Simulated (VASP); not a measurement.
# K2Te (antifluorite): one PBE with spin–orbit coupling single-point calculation in two programs

```
Te K
1.0
     0.00000    4.09087    4.09087
     4.09087    0.00000    4.09087
     4.09087    4.09087    0.00000
Te K
1 2
Cartesian
  0.0000 0.0000 0.0000
  2.0454 2.0454 2.0454
  6.1363 6.1363 6.1363
```

Datasets and cutoffs are each program's own. VASP's cell holds 24 valence electrons and the unnamed code's 34.

Cutoffs: 520 eV in VASP, 420 eV in the unnamed code. k meshes: 6×6×6 and 6×6×6.

|  | VASP | unnamed code |
| --- | --- | --- |
| gap between bands v and c | 1.97 eV | 1.97 eV |
| least direct gap | 2.03 eV | 2.03 eV |

Band v is the last that the valence electrons fill when counted band by band, and c is the next. Levels in eV from the top of v, the unnamed code:

```tsv
point	v−2	v	c	c+2
Γ	-0.06	-0.06	1.97	4.78
X	-0.35	-0.04	2.94	4.09
W	-0.46	-0.16	3.24	4.79
K	-0.44	-0.11	3.23	4.39
L	-0.33	0.00	3.76	4.44
```

VASP:

| point | v−2 | v | c | c+2 |
| --- | --- | --- | --- | --- |
| Γ | -0.06 | -0.06 | 1.97 | 4.78 |
| X | -0.34 | -0.04 | 2.94 | 4.09 |
| W | -0.46 | -0.16 | 3.24 | 4.80 |
| K | -0.44 | -0.11 | 3.23 | 4.38 |
| L | -0.32 | 0.00 | 3.76 | 4.44 |

Timing: the VASP run behind this (3 atoms in its input) took 8.1 min of wall time on one MPI rank of Intel Xeon Platinum 8488C. Launch command: `mpirun -np 1 vasp_ncl`. The host was shared, so the time is rough.
